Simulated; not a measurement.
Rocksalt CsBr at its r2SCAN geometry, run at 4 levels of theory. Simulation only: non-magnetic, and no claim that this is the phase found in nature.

The PBE+SOC input:
```yaml
crystal:
  lattice:
    - [0.0, 3.6569616483, 3.6569616483]
    - [3.6569616483, 0.0, 3.6569616483]
    - [3.6569616483, 3.6569616483, 0.0]
  atoms:
    - { symbol: Cs, position: [0.0, 0.0, 0.0] }
    - { symbol: Br, position: [0.5, 0.5, 0.5] }
kpoints:
  mp_grid: { grid: [6, 6, 6] }
  band_path:
    path:
      - [0.0, 0.0, 0.0]
      - [0.5, 0.0, 0.5]
      - [0.625, 0.25, 0.625]
      - [0.375, 0.375, 0.75]
      - [0.5, 0.5, 0.5]
      - [0.5, 0.25, 0.75]
    npoints: 1
hamiltonian:
  xc: pbe
scf:
  occupations: { method: fixed }
  n_extra_bands: 8
magnetization:
  noncollinear: true
  spin_orbit: true
output:
  forces: true
  stress: true
  eigenvalues: true
```

Main results, then, where recorded, the levels near the gap in eV from the Fermi energy (columns number the bands from 0), one row a point of the path (Γ, X, U, K, L, W):
```
Crystal: 2 atoms, lattice volume = 97.812 Å³
Symmetry: 48 space group operations + 48 with time reversal
Magnetic group: BNS 225.117 (UNI 1619)
```
```
Basis set: ecut = 420 eV, 1917 PW (Γ)
k-points: 16 of 216
SCF 1 converged in 7 iterations: F = -8462.172985 eV  dr2 = 3.90e-10
Free energy (F): -8462.172985 eV
Fermi energy:    1.302663 eV
--- Stress (GPa, compression-positive) ---
        0.345175       0.000000       0.000000
        0.000000       0.345175       0.000000
        0.000000       0.000000       0.345175
  P = ⅓ Tr σ = 0.3452 GPa (3.452 kbar)
```
```tsv
band_6	band_7	band_8	band_9	band_10	band_11	band_12	band_13	band_14	band_15	band_16	band_17	band_18	band_19	band_20	band_21
-5.786	-5.786	-5.786	-5.786	-0.507	-0.507	0.000	0.000	0.000	0.000	4.185	4.185	6.297	6.297	6.297	6.297
-6.056	-6.056	-5.918	-5.918	-0.481	-0.481	-0.179	-0.179	-0.013	-0.013	4.933	4.933	6.517	6.517	7.979	7.979
-6.006	-6.006	-5.883	-5.883	-0.646	-0.646	-0.254	-0.254	-0.194	-0.194	5.596	5.596	7.231	7.231	7.286	7.286
-6.006	-6.006	-5.883	-5.883	-0.646	-0.646	-0.254	-0.254	-0.194	-0.194	5.596	5.596	7.231	7.231	7.286	7.286
-5.838	-5.838	-5.792	-5.792	-0.974	-0.974	-0.541	-0.541	-0.366	-0.366	6.560	6.560	6.729	6.729	7.991	7.991
-6.025	-6.025	-5.870	-5.870	-0.690	-0.690	-0.237	-0.237	-0.164	-0.164	6.220	6.220	6.236	6.236	7.247	7.247
```

The PBE+SOC gap is direct at Γ: 4.19 eV.

**Question.** In the first input these blocks are replaced (the band path and keys that only write files left aside):
```yaml
hamiltonian:
  xc: r2scan
scf:
  occupations: { method: fixed }
  n_extra_bands: 4
```
(magnetization left out)
What comes out?

**Answer.**
```
Basis set: ecut = 500 eV, 2445 PW (Γ)
k-points: 16 of 216
SCF 1 converged in 6 iterations: F = -8482.824553 eV  dr2 = 4.91e-10
Free energy (F): -8482.824553 eV
Fermi energy:    0.763156 eV
--- Stress (GPa, compression-positive) ---
        0.014623       0.000000       0.000000
        0.000000       0.014623       0.000000
        0.000000       0.000000       0.014623
  P = ⅓ Tr σ = 0.0146 GPa (0.146 kbar)
```
```tsv
band_3	band_4	band_5	band_6	band_7	band_8	band_9	band_10
-6.252	-6.252	0.000	0.000	0.000	4.908	7.014	7.014
-6.368	-6.368	-0.115	-0.026	-0.026	5.498	7.429	8.912
-6.343	-6.327	-0.289	-0.172	-0.110	6.179	7.855	8.176
-6.343	-6.327	-0.289	-0.172	-0.110	6.179	7.855	8.176
-6.258	-6.258	-0.673	-0.331	-0.331	7.190	7.329	8.802
-6.456	-6.261	-0.386	-0.093	-0.093	6.828	6.828	8.155
```
With r2SCAN the gap is 4.91 eV and direct, at Γ. The mean stress is close to zero (0.01 GPa).

r2SCANh. Against the first input these blocks differ (the band path and keys that only write files left aside):
```yaml
kpoints:
  mp_grid: { grid: [4, 4, 4] }
hamiltonian:
  xc: r2scanh
scf:
  occupations: { method: fixed }
  n_extra_bands: 4
```
(magnetization left out)

```
Basis set: ecut = 500 eV, 2445 PW (Γ)
k-points: 8 of 64
SCF 1 stopped early in 2 iterations: F = -8482.822932 eV  dr2 = 5.52e-4
SCF 2 converged in 5 iterations: F = -8482.738920 eV  dr2 = 5.05e-8
hybrid outer 1: dexx = +9.461e-5 eV, tail = 3.90e-7 eV
SCF 3 converged in 2 iterations: F = -8482.738942 eV  dr2 = 2.32e-9
hybrid outer 2: dexx = +3.491e-9 eV, tail = 6.03e-9 eV, Δε = 2.18e-4 eV
Free energy (F): -8482.738942 eV
Fermi energy:    0.324614 eV
--- Stress (GPa, compression-positive) ---
       -0.019257       0.000000       0.000000
        0.000000      -0.019257       0.000000
        0.000000       0.000000      -0.019257
  P = ⅓ Tr σ = -0.0193 GPa (-0.193 kbar)
```
```tsv
band_3	band_4	band_5	band_6	band_7	band_8	band_9	band_10
-6.349	-6.349	0.000	0.000	0.000	5.524	7.700	7.700
-6.470	-6.470	-0.119	-0.027	-0.027	6.149	8.098	9.641
-6.442	-6.425	-0.299	-0.179	-0.114	6.840	8.536	8.872
-6.442	-6.425	-0.299	-0.179	-0.114	6.840	8.536	8.872
-6.353	-6.353	-0.695	-0.343	-0.343	7.872	7.973	9.535
-6.562	-6.355	-0.401	-0.096	-0.096	7.499	7.499	8.859
```

r2SCANh gives a direct gap of 5.52 eV at Γ. The mean stress, 0.0 GPa, is small, and the program warns that its thresholds are loose for a hybrid's stress.

HSE06. Against the first input these blocks differ (the band path and keys that only write files left aside):
```yaml
kpoints:
  mp_grid: { grid: [4, 4, 4] }
hamiltonian:
  xc: hse06
scf:
  occupations: { method: fixed }
  n_extra_bands: 4
```
(magnetization left out)

```
Basis set: ecut = 420 eV, 1917 PW (Γ)
k-points: 8 of 64
SCF 1 stopped early in 2 iterations: F = -8457.555288 eV  dr2 = 6.09e-5
Exchange kernel: α = 0.2500, screened, ω = 0.2079 Å⁻¹, Wigner–Seitz truncation, v(0) = 1044.9269 eV·Å³, q-mesh 4×4×4
SCF 2 stopped early in 5 iterations: F = -8464.527682 eV  dr2 = 7.03e-7
hybrid outer 1: dexx = +2.262e-3 eV, tail = 9.47e-6 eV
SCF 3 converged in 4 iterations: F = -8464.527975 eV  dr2 = 8.85e-9
hybrid outer 2: dexx = +1.420e-7 eV, tail = 2.17e-8 eV, Δε = 9.56e-4 eV
Free energy (F): -8464.527975 eV
Fermi energy:    0.293806 eV
--- Stress (GPa, compression-positive) ---
        0.180157       0.000000       0.000000
        0.000000       0.180157       0.000000
        0.000000       0.000000       0.180157
  P = ⅓ Tr σ = 0.1802 GPa (1.802 kbar)
```
```tsv
band_3	band_4	band_5	band_6	band_7	band_8	band_9	band_10
-6.408	-6.408	0.000	0.000	0.000	5.468	7.671	7.671
-6.531	-6.531	-0.115	-0.027	-0.027	6.198	7.933	9.477
-6.501	-6.485	-0.305	-0.183	-0.110	6.886	8.594	8.734
-6.501	-6.485	-0.305	-0.183	-0.110	6.886	8.594	8.734
-6.409	-6.409	-0.707	-0.352	-0.352	7.905	8.019	9.488
-6.624	-6.411	-0.413	-0.093	-0.093	7.545	7.545	8.719
```

The HSE06 gap is direct at Γ: 5.47 eV. The mean stress, +0.2 GPa, is small, and the program warns that its thresholds are loose for a hybrid's stress.

The hybrids run on coarser meshes, which limits their stresses and small splittings of levels.

Totals of different functionals, or with and without spin-orbit coupling, can't be compared.

Only the levels marked +SOC include spin-orbit coupling.

The meshes of the hybrids are coarse, so their gaps aren't converged to the digits shown.

Time and hardware: 7 timed runs behind this (inputs of 2 atoms) took 3 to 82 s of wall time each (median 12 s), on 2 threads (processor not recorded). Among them: PBE band structure, 3 s; r2SCAN single point, 5.4 s; PBE relaxation, 5.7 s; r2SCAN relaxation, 15 s; HSE06 single point, 65 s; r2SCANh single point, 82 s. The times give a sense of scale, and aren't a controlled comparison. The program was a development build.
